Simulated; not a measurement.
The elements of this relaxed trial crystal are hidden behind letters.

```
lattice vectors (Å)
   7.6757    0.0000    0.0000
  -3.8378    6.6473    0.0000
   0.0000    0.0000    2.9614
fractional positions
X 0.6667 0.3333 0.0000
X 0.3333 0.6667 0.0000
Z 0.0000 0.0000 0.0000
Q 0.5000 0.5000 0.5000
Q 0.5000 0.0000 0.5000
Q 0.0000 0.5000 0.5000
```

These are results of DFT PBE, scalar-relativistic, plane waves, PAW, not measurements. Settings of the last relaxation (6-atom cell): 420 eV, 6×6×10 k points, Gaussian smearing of 0.10 eV, no spin polarisation.

- Space group: P6/mmm (No. 191)
- Conventional cell: a = 7.676 Å, c = 2.961 Å
- Volume per atom: 25.18 Å³
- Density: 5.28 g/cm³
- Energy over the elements: +0.01 eV/atom
- Gap on the 6×6×10 mesh of the 6-atom cell: 0 eV (a metal)

Energies are uncorrected and count from the elements' standard states at the same level.

Problem. X is a d-block element of period 4, Z is a d-block element of period 5 and Q is a p-block element of period 4. Which elements are they?

Solution. X = Zn, Z = Cd, Q = Se, so the formula is Zn2CdSe3. Density times volume gives a mean mass of 5.28 × 25.18/1.6605 = 80.1 u per atom, and this set has 80.0 u. Around Zn lie 6 Se at 2.66 Å and 2 Zn at 2.96 Å; around Cd lie 2 Cd at 2.96 Å; Se has 4 Zn at 2.66 Å and 2 Se at 2.96 Å. Other sets within the hints have nearly the same mass, so mass alone doesn't settle it; this one was computed.

A structure relaxed within its symmetry needn't be a true minimum. Another cell of Zn2CdSe3 relaxed alike, in Cmmm, lies 0.42 eV/atom lower, so this cell isn't the stable form at this level.

Wall time of the runs with 6 atoms in the input, where recorded: PBE single point, 5.4 s; PBE cell relaxation, 6.4 min. They ran on one thread of Arm Neoverse V1. Launch command: `dft run input.yaml --threads 1 --pin off --max-ram 2560MiB --backend cpu --events-out ev --progress --plain --runs-dir out`. The times give a sense of scale, and aren't a controlled comparison. The hosts were shared, so the times are rough. The program was a development build.
